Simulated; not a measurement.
Put HfOs in P6/mmm (No. 191): Hf on 2e; Os on 2d.

All numbers below come from DFT PBE, scalar-relativistic, plane waves, PAW. Cutoff 420 eV, Γ-centred mesh, Gaussian smearing, no spin polarisation.

The zero of energy is the elements' standard structures at the same level; no fitted shifts are applied.

Question: Give the relaxed lattice parameters and positions.

Answer:

Space group P6/mmm (No. 191). a = 4.246 Å, b = 4.246 Å, c = 6.430 Å, α = 90.00°, β = 90.00°, γ = 120.00°
```json
{"atom": "Hf", "site": "2e", "symmetry": "6mm", "x": "0.0000", "y": "0.0000", "z": "0.2595"}
{"atom": "Os", "site": "2d", "symmetry": "-6m2", "x": "0.3333", "y": "0.6667", "z": "0.5000"}
```

Hf is surrounded by 6 Os at 2.90 Å, 1 Hf at 3.09 Å and 1 Hf at 3.34 Å; Os has 3 Os at 2.45 Å and 6 Hf at 2.90 Å. Another local minimum with the same sites may exist.

Question: And its energy and gap?

Answer: The formation energy is +0.44 eV/atom and the gap on the 12×12×8 mesh of the 4-atom cell is 0 eV (a metal). A positive value: parting into the elements would lower its energy.

The last run used Gaussian smearing of 0.10 eV. Spin–orbit coupling, which can matter for Hf and Os, is left out. A structure relaxed within its symmetry needn't be a true minimum. Another cell of HfOs relaxed alike, in Fm-3m, lies 78 meV/atom lower, so this cell isn't the stable form at this level.

Wall time of the runs, where recorded: PBE single point (2 runs, 4 atoms), 3.9 to 22 s each; PBE cell relaxation (3 runs, 2 to 4 atoms), 36 to 89 s each. They ran on one thread of Arm Neoverse V2. The times give a sense of scale, and aren't a controlled comparison. The hosts were shared, and the program was a development build.
